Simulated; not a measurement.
## Al₃Fe: rattling a relaxed structure

The structure comes from a proposed guess, relaxed at this level; another structure or a mixture of phases may lie lower.

Level of theory: DFT PBE, scalar-relativistic, plane waves, PAW. Plane waves to 420 eV, a k mesh through Γ of 6×6×6 on the computed 16-atom cell and Gaussian smearing (0.01 eV); no spin polarisation.

The cell below (16 atoms, space group P4_2/mnm (No. 136)) is relaxed within its symmetry.

```cif
data_structure
_symmetry_space_group_name_H-M 'P 1'
_symmetry_Int_Tables_number 1
_cell_length_a 6.2776
_cell_length_b 6.2776
_cell_length_c 6.3483
_cell_angle_alpha 90.000
_cell_angle_beta 90.000
_cell_angle_gamma 90.000
_cell_volume 250.17
loop_
_atom_site_label
_atom_site_type_symbol
_atom_site_fract_x
_atom_site_fract_y
_atom_site_fract_z
_atom_site_occupancy
Al1 Al 0.50000 0.00000 0.50000 1
Al2 Al 0.00000 0.50000 0.50000 1
Al3 Al 0.34402 0.65598 0.23742 1
Al4 Al 0.34402 0.65598 0.76258 1
Al5 Al 0.65598 0.34402 0.76258 1
Al6 Al 0.65598 0.34402 0.23742 1
Al7 Al 0.00000 0.50000 0.00000 1
Al8 Al 0.50000 0.00000 0.00000 1
Al9 Al 0.84402 0.84402 0.26258 1
Al10 Al 0.15598 0.15598 0.26258 1
Al11 Al 0.84402 0.84402 0.73742 1
Al12 Al 0.15598 0.15598 0.73742 1
Fe1 Fe 0.15469 0.84531 0.50000 1
Fe2 Fe 0.84531 0.15469 0.50000 1
Fe3 Fe 0.34531 0.34531 0.00000 1
Fe4 Fe 0.65469 0.65469 0.00000 1
```

For the test it was strained at random (σ = 1.5 % a component), the atoms were moved at random (σ = 0.05 Å), and all was relaxed again on a coarse 4×4×4 mesh (in the run’s order of axes) with 0.20 eV smearing, with no symmetry imposed.

Trial moments died out on the coarse mesh, so the last step has no spin; another magnetic start might hold.

**Question.** Does it come back?

**Answer.** It returns, within 1 meV/atom of the unmoved cell on that mesh and with the same symmetry when read at 0.1 Å. So it is stable against the distortions that fit this cell and that this random move excites. Modes that don't fit the cell aren't tested.

Wall times with 16 atoms in the input, where recorded: PBE single point, 9.7 s; PBE cell relaxation (3 runs), 66 s to 2.7 min each. They ran on one thread of Intel Xeon Gold 6455B (Sapphire Rapids). Launch command: `dft run input.yaml --threads 1 --pin off --max-ram 2560MiB --backend cpu --events-out ev --progress --plain --runs-dir out`. This isn't a like-for-like benchmark. The hosts were shared, so the times are rough. The program was a development build.
